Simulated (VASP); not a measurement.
# Si3Ge (Cm) in VASP: band structure with PBEsol

Aim: the band structure of Si3Ge with PBEsol.

Program: VASP 6.6.1. These are calculated values, not measurements. Logs are shortened: lines on timing, memory, paths and dates and some standing lists are left out, and cuts for length are marked.

## Step 1: Starting point

The structure is monoclinic, space group Cm (No. 8). The conventional cell has a = 13.441 Å, b = 7.760 Å, c = 7.761 Å, α = 90.00°, β = 125.26°, γ = 90.00°. Ge (site symmetry 1) has 3 Si at 2.38 to 2.39 Å and 1 Ge at 2.42 Å as nearest neighbours. Ge (site symmetry m) is surrounded by 4 Si at 2.38 to 2.40 Å. Ge (site symmetry m) has 2 Si at 2.38 Å and 2 Ge at 2.42 Å as nearest neighbours. Around Si (site symmetry m) lie 3 Si at 2.35 to 2.37 Å and 1 Ge at 2.38 Å. Si (site symmetry m) has 4 Si at 2.35 to 2.37 Å as nearest neighbours. Si (site symmetry m) is surrounded by 3 Si at 2.36 to 2.37 Å and 1 Ge at 2.38 Å. Si (site symmetry 1) is surrounded by 4 Si at 2.36 to 2.38 Å. Si (site symmetry m) has 1 Si at 2.35 Å and 3 Ge at 2.38 Å as nearest neighbours.

The cell was built by a generator and needn't be a form met in nature.

## Step 2: Band structure, PBEsol

INCAR reads:

```
SYSTEM = Si3Ge
PREC = Accurate
ENCUT = 520
EDIFF = 1E-7
ISMEAR = 0
SIGMA = 0.03
LREAL = .FALSE.
LASPH = .TRUE.
NELM = 80
ALGO = Fast
ISIF = 2
LWAVE = .FALSE.
LCHARG = .FALSE.
GGA = PS
NBANDS = 66
ICORELEVEL = 1
LUSENCCL = .FALSE.
```

KPOINTS reads:

```
Automatic mesh
0
G
  6 6 6
  0 0 0
```

POSCAR reads:

```
Si3Ge                                   
1.0
   -0.0001810964      5.4871030875      5.4871863103
    5.4877266522     -0.0008046610      5.4878096872
    5.4869219911      5.4869219911      0.0000000000
  Ge              Si            
     4    12
Direct
     0.3764945157768827    0.3765098164223885    0.3705379002997284
     0.3764945157768827    0.3765098164223885    0.8764577675010005
     0.3750987411972119    0.8749620830154645    0.3749695878936618
     0.2469719874839494    0.2471227183928493    0.7529526470616041
     0.3763447070990014    0.8708884472239574    0.8763834228385171
     0.8749427665011593    0.3751552291369953    0.3749510021809227
     0.8708509560490888    0.3763726009614923    0.8763882214947059
     0.8749634613180011    0.8749647922358124    0.3749071567890378
     0.8749634613180011    0.8749647922358124    0.8751645896571488
     0.2460003707140615    0.2512356277061430    0.2513820007898978
     0.2472115758992853    0.7527470448937083    0.2473924626164147
     0.2472115758992853    0.7527470448937083    0.7526489165905846
     0.7541215629414666    0.2485637013363566    0.2485514215046698
     0.7541215629414666    0.2485637013363566    0.7487633142175070
     0.7540689523849260    0.7487737799236528    0.2485786338457071
     0.7501392866993163    0.7499188038628930    0.7499709547188919
```

KPOINTS_OPT reads:

```
explicit points
6
Reciprocal
 0.0000000000  0.0000000000  0.0000000000 1
 0.3750000000  0.3750000000  0.7500000000 1
 0.5000000000  0.5000000000  0.5000000000 1
 0.6250000000  0.2500000000  0.6250000000 1
 0.5000000000  0.2500000000  0.7500000000 1
 0.5000000000  0.0000000000  0.5000000000 1
```

Potentials or basis: VASP PAW PBE potentials, release 64 (Ge_d, Si).

Command:

```console
$ cat potpaw_PBE.64/Ge_d/POTCAR potpaw_PBE.64/Si/POTCAR > POTCAR
$ mpirun -np 1 vasp_std > vasp.out
```

OUTCAR:

```text
SYSTEM = Si3Ge
   PREC = Accurate
   ENCUT = 520
   EDIFF = 1E-7
   ISMEAR = 0
   LREAL = .FALSE.
   LASPH = .TRUE.
   NELM = 80
   ISIF = 2
   GGA = PS

 ion  position               nearest neighbor table
   1  0.376  0.377  0.371-  10 2.38  11 2.38  13 2.39   4 2.42
   2  0.376  0.377  0.876-  10 2.38  12 2.38  14 2.39   4 2.42
   3  0.375  0.875  0.375-  10 2.38  12 2.39  11 2.39  15 2.40
   4  0.247  0.247  0.753-   7 2.38   5 2.38   1 2.42   2 2.42
   5  0.376  0.871  0.876-  11 2.35  12 2.35  16 2.37   4 2.38
   6  0.875  0.375  0.375-  10 2.35  15 2.37  14 2.37  13 2.37
[... 8 lines left out ...]
  15  0.754  0.749  0.249-   9 2.37   8 2.37   6 2.37   3 2.40
  16  0.750  0.750  0.750-   7 2.37   5 2.37   8 2.38   9 2.38

  LATTYP: Found a base centered monoclinic cell.
 ALAT       =    13.4408864978
 B/A-ratio  =     0.5773190256
 C/A-ratio  =     0.5774227461
 COS(beta)  =    -0.5772915512

  Lattice vectors:

 A1 = (  -0.0001810964,   5.4871030875,   5.4871863103)
 A2 = (  -5.4871030875,   0.0001810964,   5.4871863103)
 A3 = (   5.4879077486,  -5.4879077485,   0.0006233769)

Analysis of symmetry for initial positions (statically):
=====================================================================
 Subroutine PRICEL returns:
 Original cell was already a primitive cell.

 Routine SETGRP: Setting up the symmetry group for a
 base centered monoclinic supercell.

 Subroutine GETGRP returns: Found  2 space group operations
 (whereof  2 operations were pure point group operations)
 out of a pool of  4 trial point group operations.

The static configuration has the point symmetry C_1h.

Analysis of symmetry for dynamics (positions and initial velocities):
=====================================================================
 Subroutine PRICEL returns:
 Original cell was already a primitive cell.

 Routine SETGRP: Setting up the symmetry group for a
 base centered monoclinic supercell.

 Subroutine GETGRP returns: Found  2 space group operations
 (whereof  2 operations were pure point group operations)
 out of a pool of  4 trial point group operations.

The dynamic configuration has the point symmetry C_1h.

 Subroutine INISYM returns: Found  2 space group operations
 (whereof  2 operations are pure point group operations),
 and found     1 'primitive' translations

----------------------------------------------------------------------------------------

                                     Primitive cell

  volume of cell :     330.4760

  direct lattice vectors                    reciprocal lattice vectors
    -0.000181096  5.487103088  5.487186310    -0.091114579  0.091114579  0.091126560
     5.487726652 -0.000804661  5.487809687     0.091104229 -0.091104229  0.091105854
     5.486921991  5.486921991  0.000000000     0.091130947  0.091120597 -0.091116207

  length of vectors
     7.759994454  7.760876215  7.759679495     0.157821997  0.157798091  0.157828944

  position of ions in fractional coordinates (direct lattice)
     0.376494516  0.376509816  0.370537900
     0.376494516  0.376509816  0.876457768
     0.375098741  0.874962083  0.374969588
     0.246971987  0.247122718  0.752952647
     0.376344707  0.870888447  0.876383423
     0.874942767  0.375155229  0.374951002
[... 8 lines left out ...]
     0.754068952  0.748773780  0.248578634
     0.750139287  0.749918804  0.749970955

  ion indices of the primitive-cell ions
   primitive index   ion index
                 1           1
                 2           2
                 3           3
                 4           4
                 5           5
                 6           6
[... 8 lines left out ...]
                15          15
                16          16

----------------------------------------------------------------------------------------

 KPOINTS: Automatic mesh

Automatic generation of k-mesh.
 Grid dimensions read from file:
 generate k-points for:    6    6    6

 Generating k-lattice:

  Cartesian coordinates                     Fractional coordinates (reciprocal lattice)
    -0.015185763  0.015185763  0.015187760     0.166666667  0.000000000  0.000000000
     0.015184038 -0.015184038  0.015184309     0.000000000  0.166666667  0.000000000
     0.015188491  0.015186766 -0.015186034    -0.000000000  0.000000000  0.166666667

  Length of vectors
     0.026303666  0.026299682  0.026304824

  Shift w.r.t. Gamma in fractional coordinates (k-lattice)
     0.000000000  0.000000000  0.000000000

 Subroutine IBZKPT returns following result:
 ===========================================

 Found     68 irreducible k-points:

 Following reciprocal coordinates:
            Coordinates               Weight
  0.000000  0.000000  0.000000      1.000000
  0.166667  0.000000  0.000000      2.000000
  0.333333  0.000000  0.000000      2.000000
  0.500000  0.000000  0.000000      1.000000
  0.000000  0.166667  0.000000      2.000000
  0.166667  0.166667  0.000000      2.000000
[... 16 lines left out ...]
  0.333333  0.000000  0.166667      4.000000
  0.500000  0.000000  0.166667      4.000000
 [... further k-points ...]
   k-points           NKPTS =     68   k-points in BZ     NKDIM =     68   number of bands    NBANDS=     66
   number of dos      NEDOS =    301   number of ions     NIONS =     16
   total plane-waves  NPLWV = 216000
   dimension x,y,z NGX =    60 NGY =   60 NGZ =   60
   dimension x,y,z NGXF=   120 NGYF=  120 NGZF=  120
   ions per type =               4  12
   NGX,Y,Z   is equivalent  to a cutoff of  12.85, 12.85, 12.85 a.u.
   NGXF,Y,Z  is equivalent  to a cutoff of  25.71, 25.71, 25.71 a.u.
 SYSTEM =  Si3Ge
   PREC   = accura    normal or accurate (medium, high low for compatibility)
   ISTART =      0    job   : 0-new  1-cont  2-samecut
   ICHARG =      2    charge: 1-file 2-atom 10-const
   ISPIN  =      1    spin polarized calculation?
   LNONCOLLINEAR =      F non collinear calculations
   LSORBIT =      F    spin-orbit coupling
   LASPH  =      T    aspherical Exc in radial PAW
   ENCUT  =  520.0 eV  38.22 Ry    6.18 a.u.  14.43 14.43 14.43*2*pi/ulx,y,z
   NELM   =     80;   NELMIN=  2; NELMDL= -5     # of ELM steps
   EDIFF  = 0.1E-06   stopping-criterion for ELM
   LREAL  =      F    real-space projection
   EDIFFG = 0.1E-05   stopping-criterion for IOM
   NSW    =      0    number of steps for IOM
   IBRION =     -1    ionic relax: 0-MD 1-quasi-New 2-CG
   NFREE  =      0    steps in history (QN), initial steepest desc. (CG)
   ISIF   =      2    stress and relaxation
   ISYM   =      2    0-nonsym 1-usesym 2-fastsym
   POTIM  = 0.5000    time-step for ionic-motion
   TEBEG  =    0.0;   TEEND  =   0.0 temperature during run
   PSTRESS=    0.0 pullay stress
   NELECT =     104.0000    total number of electrons
   NUPDOWN=      -1.0000    fix difference up-down
   EMIN   =  10.00;   EMAX   =-10.00  energy-range for DOS
   EFERMI =   0.00;   METHOD = LEGACY
   ISMEAR =     0;   SIGMA  =   0.03  broadening in eV -4-tet -1-fermi 0-gaus
   EFERMI_NEDOS =   21; number of points for ismear=-14 and -15
   IALGO  =     68    algorithm
   IMIX   =      4    mixing-type and parameters
     AMIX     =   0.40;   BMIX     =  1.00
     AMIX_MAG =   1.60;   BMIX_MAG =  1.00
  volume/ion in A,a.u.               =      20.65       139.39
  Fermi-wavevector in a.u.,A,eV,Ry     =   1.113540  2.104286 16.870845  1.239972
  Thomas-Fermi vector in A             =   2.250126
   LORBIT       =      0    0 simple, 1 ext, 2 COOP (PROOUT), +10 PAW based schemes
   GGA     = PS    functional components
   LHFCALC =     F    Hartree Fock is set to
   AEXX    =    0.0000 exact exchange contribution
   IVDW    =     0    specifies the selected vdW correction
   LEPSILON=     F    determine dielectric tensor
   LRPA    =     F    only Hartree local field effects (RPA)
 non-spin polarized calculation
 RMM-DIIS sequential band-by-band and
 Gauss-broadening in eV      SIGMA  =   0.03
  energy-cutoff  :      520.00
  volume of cell :      330.48
 maximum number of plane-waves:      8948
 NGX is ok and might be reduce to    60
   NGX = 29   NGY = 29   NGZ = 29

 number of electron     103.9999994 magnetization

 Free energy of the ion-electron system (eV)
  ---------------------------------------------------
  ext. energy  EPLUGINS =         0.00000000
  ---------------------------------------------------
  free energy    TOTEN  =       -88.56946091 eV

  energy without entropy =      -88.56946091  energy(sigma->0) =      -88.56946091

 the core state eigenenergies are
   1-  1s -10949.0855  2s  -1360.9329  2p  -1187.7928  3s   -157.7814  3p   -104.9085

   2-  1s -10949.0855  2s  -1360.9329  2p  -1187.7928  3s   -157.7814  3p   -104.9085

   3-  1s -10949.1099  2s  -1360.9560  2p  -1187.8161  3s   -157.8000  3p   -104.9267

   4-  1s -10949.1134  2s  -1360.9560  2p  -1187.8164  3s   -157.8066  3p   -104.9337

   5-  1s  -1774.3899  2s   -128.3774  2p    -84.4028
   6-  1s  -1774.4004  2s   -128.3853  2p    -84.4107
   7-  1s  -1774.4244  2s   -128.4046  2p    -84.4304
   8-  1s  -1774.4342  2s   -128.4119  2p    -84.4378
   9-  1s  -1774.4342  2s   -128.4119  2p    -84.4378
  10-  1s  -1774.4631  2s   -128.4353  2p    -84.4619
  11-  1s  -1774.4682  2s   -128.4388  2p    -84.4654
  12-  1s  -1774.4682  2s   -128.4388  2p    -84.4654
  13-  1s  -1774.4777  2s   -128.4457  2p    -84.4724
  14-  1s  -1774.4777  2s   -128.4457  2p    -84.4724
  15-  1s  -1774.5089  2s   -128.4704  2p    -84.4974
  16-  1s  -1774.4856  2s   -128.4513  2p    -84.4781

 E-fermi :   5.7181     XC(G=0):  -9.7194

 val. band max:        5.5684164651   @ k =   0.0000   0.0000   0.0000
 cond. band min:       5.9723423704   @ k =   0.0000   0.0000   0.0000
 fundamental gap:      0.4039259052
 Fermi energy:         5.7180518029

 k-point     1 :       0.0000    0.0000    0.0000
  band No.  band energies     occupation
      1     -18.7885      2.00000
      2     -18.7482      2.00000
      3     -18.6776      2.00000
      4     -18.6766      2.00000
      5     -18.6713      2.00000
      6     -18.6434      2.00000
[... 1597 lines left out ...]
     63       8.9200      0.00000
     64       9.3058      0.00000

 [... further k-points ...]

 [bands above 64 left out]

------------------------ aborting loop because EDIFF is reached ----------------------------------------

  FORCE on cell =-STRESS in cart. coord.  units (eV):
  Direction    XX          YY          ZZ          XY          YZ          ZX
  --------------------------------------------------------------------------------------
  -------------------------------------------------------------------------------------
  Total       -0.0211876     -0.0211876     -0.0212861      0.0103994     -0.0010259      0.0010260
  in kB       -0.1027196     -0.1027196     -0.1031969      0.0504171     -0.0049736      0.0049740
  external PRESSURE =      -0.1028787 kB  Pullay stress =       0.0000000 kB

 VOLUME and BASIS-vectors are now :
 -----------------------------------------------------------------------------
  energy-cutoff  :      520.00
  volume of cell :      330.48
      direct lattice vectors                 reciprocal lattice vectors
    -0.000181096  5.487103088  5.487186310    -0.091114579  0.091114579  0.091126560
     5.487726652 -0.000804661  5.487809687     0.091104229 -0.091104229  0.091105854
     5.486921991  5.486921991  0.000000000     0.091130947  0.091120597 -0.091116207

 POSITION                                       TOTAL-FORCE (eV/Angst)
 -----------------------------------------------------------------------------------
      4.09923      4.09867      4.13211        -0.000234      0.000959      0.004003
      6.87517      6.87462      4.13211        -0.000959      0.000234      0.004003
      6.85891      4.11493      6.85986        -0.002469      0.002469      0.002479
      5.48749      5.48635      2.71134         0.000462     -0.000462     -0.003946
      9.58778      6.87299      6.84434        -0.001576      0.001576      0.003077
      4.11592      6.85793      6.85975         0.002651     -0.002651      0.000780
[... 8 lines left out ...]
      5.47286      5.50098      8.24684        -0.000124      0.000124     -0.000187
      8.23025      8.23052      8.23157        -0.000950      0.000950      0.001059
 -----------------------------------------------------------------------------------
    total drift:                               -0.000068      0.000060      0.000024

  FREE ENERGIE OF THE ION-ELECTRON SYSTEM (eV)
  ---------------------------------------------------
  free  energy   TOTEN  =       -88.5694609106 eV

  energy  without entropy=      -88.5694609106  energy(sigma->0) =      -88.56946091
```

It took 27 min on 1 × NVIDIA H100 80GB with 1 thread of AMD EPYC 7R13 (Zen 3), shared host; peak memory 2.8 GiB.

Results:

* Free energy: -88.5695 eV
* Pressure: 0.0 GPa
* Largest force: 0.004 eV/Å
* Band gap on the k mesh: 0.40 eV, direct
* Band gap along the path: 0.40 eV, direct

Forces on the atoms (eV/Å):
```
Ge   0.000  0.001  0.004
Ge  -0.001  0.000  0.004
Ge  -0.002  0.002  0.002
Ge   0.000  0.000 -0.004
Si  -0.002  0.002  0.003
Si   0.003 -0.003  0.001
Si   0.002 -0.002  0.002
Si   0.001 -0.001 -0.001
Si   0.001 -0.001 -0.001
Si   0.000  0.000 -0.003
Si   0.002 -0.001 -0.002
Si   0.001 -0.002 -0.002
Si  -0.002  0.002 -0.001
Si  -0.002  0.002 -0.001
Si   0.000  0.000  0.000
Si  -0.001  0.001  0.001
```

Levels at points of the mesh, in eV from the valence-band top:
```
           k point  band 48  band 49  band 50  band 51  band 52  band 53  band 54  band 55  band 56  band 57
(0.00, 0.00, 0.00)    -1.19    -1.19    -0.03    -0.01     0.00     0.40     0.45     0.46     0.65     0.67
(0.50, 0.00, 0.00)    -2.15    -0.98    -0.98    -0.67    -0.66     1.18     1.20     1.21     1.38     1.59
(0.00, 0.50, 0.00)    -2.22    -0.90    -0.90    -0.74    -0.71     1.16     1.34     1.34     1.40     1.41
(0.50, 0.50, 0.00)    -1.96    -1.49    -1.41    -1.40    -1.28     0.91     1.01     2.14     2.25     2.25
(0.00, 0.00, 0.50)    -2.26    -0.83    -0.82    -0.81    -0.80     1.22     1.25     1.36     1.39     1.49
(0.50, 0.00, 0.50)    -1.92    -1.48    -1.40    -1.38    -1.32     0.91     1.02     2.13     2.24     2.26
```

Core levels (eV, on the scale of the bands):
```
atom                                                     levels
1 Ge  1s -10949.1, 2s -1360.9, 2p -1187.8, 3s -157.8, 3p -104.9
2 Ge  1s -10949.1, 2s -1360.9, 2p -1187.8, 3s -157.8, 3p -104.9
3 Ge  1s -10949.1, 2s -1361.0, 2p -1187.8, 3s -157.8, 3p -104.9
4 Ge  1s -10949.1, 2s -1361.0, 2p -1187.8, 3s -157.8, 3p -104.9
5 Si                            1s -1774.4, 2s -128.4, 2p -84.4
6 Si                            1s -1774.4, 2s -128.4, 2p -84.4
```

Caveat: the PAW data sets were made with another functional, which shifts forces and pressure a little.
